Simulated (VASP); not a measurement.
# Find the fault: H₂Te, ionisation energy of a molecule

H₂Te, molecule in box, 3 atoms in the cell. PBE; PAW potentials Te, H (PBE set).

The run ends normally, but its results are wrong: vertical ionisation energy 9.353 in place of 8.967 eV.

The input:

INCAR.step1:
```
PREC = Accurate
ENCUT = 320
EDIFF = 1E-6
ISMEAR = 0
SIGMA = 0.01
LREAL = F
LASPH = T
ALGO = All
NELM = 120
LWAVE = F
LCHARG = F
GGA = PE
ISYM = 0
ISEARCH = 1
IDIPOL = 4
DIPOL = 0.5 0.5 0.5
LDIPOL = T
```

INCAR.step2, as INCAR.step1 but for:
```
- NELM = 120
+ NELM = 200
+ NELECT = 7.0
```

KPOINTS:
```
Automatic mesh
0
Gamma
  1 1 1
  0 0 0
```

POSCAR:
```
TeH2
1.0
   11.9300000000      0.0000000000      0.0000000000
    0.0000000000     11.9300000000      0.0000000000
    0.0000000000      0.0000000000     11.9300000000
Te H
1 2
Direct
    0.5603570656      0.4433297710      0.5337525553
    0.5317784321      0.5808692760      0.5338969821
    0.4396429344      0.4191307240      0.4661030179
```

Commands (each step's output is kept before the next begins):
```
cat potpaw_PBE.64/Te/POTCAR potpaw_PBE.64/H/POTCAR > POTCAR
cp INCAR.step1 INCAR
mpirun -np 4 vasp_gam > vasp.out
rm WAVECAR CHG
cp INCAR.step2 INCAR
mpirun -np 4 vasp_gam > vasp.out
```

## Answer

Cause: cation without spin. Taking one electron from a closed shell leaves an unpaired one.

Changes that mend it:
```
(step 2)
+ ISPIN = 2
+ MAGMOM = 0.33 0.33 0.33
+ NUPDOWN = 1
```

The working inputs serve as the yardstick here. Their own meshes and cutoffs needn't be converged.

Run times: 3 timed runs behind this (inputs of 3 atoms) took 30 s to 14 min of wall time each, on 4 MPI ranks of AMD EPYC 7R13 (Zen 3). For example: PBE relaxation, 14 min. The hosts were shared, so the times are rough.
